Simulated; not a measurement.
## Polymorphs of Ho3PRu

Theory: DFT PBE, scalar-relativistic, plane waves, PAW, and for the lanthanide a 4f-in-core norm-conserving potential. All cells share a 690 eV cutoff and Γ-centred k meshes spaced at most about 0.3 Å⁻¹ (about 0.25 or finer for metals, 2π included). No spin polarisation.

Energies over the elements count from the elements' standard structures at the same level, with no fitted energy shifts. The references include black phosphorus.

All energies are static (0 K, no zero-point motion). Larger cells and other orderings weren't all tried, so the list isn't exhaustive. The reference form of P is held partly by dispersion forces, which this level lacks.

Invented guesses were relaxed alike, and ends that match in structure were merged. ΔE counts from the first row. Coordination counts Ho or Ru atoms around P (for each partner element, those within 1.25 times its shortest distance or 1.15 times the sum of covalent radii, where it is the nearest in units of that sum or under 1.3; a plus sign parts groups by distance over the sum of covalent radii; the shortest distance is added where it exceeds 1.18 times the sum of covalent radii). The ends were matched against large subsets of the Crystallography Open Database and the Materials Project, so a missing match doesn't prove that a structure is unreported.

```
#         reached from             type and space group  atoms  Å³/atom     coordination  ΔE (meV/atom)  gap on mesh (eV)  in databases
1  EuHfO3 type (Pm-3m)  antiperovskite, Pm-3m (No. 221)      5     27.6  P 12 from 3.7 Å              0              0.00      no match
2  Sr3BiP type (Pm-3m)  antiperovskite, Pm-3m (No. 221)      5     26.7              P 6             63              0.00      no match
3          random cell                 P6/mmm (No. 191)      5     28.4           P 2+12            268              0.00      no match
```

The lowest: Space group Pm-3m (No. 221), cubic, a = 5.167 Å. Around Ho lie 2 Ru at 2.58 Å, 4 P at 3.65 Å and 8 Ho at 3.65 Å; P is surrounded by 12 Ho at 3.65 Å; Ru is surrounded by 6 Ho at 2.58 Å. Its energy over the elements is −0.09 eV/atom. It lies below the elements, which doesn't yet make it stable against other compounds or structures. An observed structure of this formula, if there is one, may be missing.

```cif
data_structure
_symmetry_space_group_name_H-M 'Pm-3m'
_symmetry_Int_Tables_number 221
_cell_length_a 5.1669
_cell_length_b 5.1669
_cell_length_c 5.1669
_cell_angle_alpha 90.000
_cell_angle_beta 90.000
_cell_angle_gamma 90.000
_cell_volume 137.94
loop_
_atom_site_label
_atom_site_type_symbol
_atom_site_symmetry_multiplicity
_atom_site_Wyckoff_symbol
_atom_site_fract_x
_atom_site_fract_y
_atom_site_fract_z
_atom_site_occupancy
Ho1 Ho 3 d 0.50000 0.00000 0.00000 1
P1 P 1 b 0.50000 0.50000 0.50000 1
Ru1 Ru 1 a 0.00000 0.00000 0.00000 1
```

The second: Space group Pm-3m (No. 221), cubic, a = 5.111 Å. Ho is surrounded by 2 P at 2.56 Å, 4 Ru at 3.61 Å and 8 Ho at 3.61 Å; P is surrounded by 6 Ho at 2.56 Å; Ru has 12 Ho at 3.61 Å. Counting Ho or Ru atoms around P, the first has P 12 from 3.7 Å and the second has P 6. Cells relaxed within their symmetry can be saddle points. Some types were kept out of the candidates beforehand, so the set may lack a known form.

The lanthanide is trivalent by construction, without f bands, f moments or other valences. The reference runs of the other elements, and any phases without the lanthanide, used 420 eV, which shifts energies against them by under 10 meV/atom. The lanthanide's reference is the lowest of its hcp, dhcp and fcc cells.
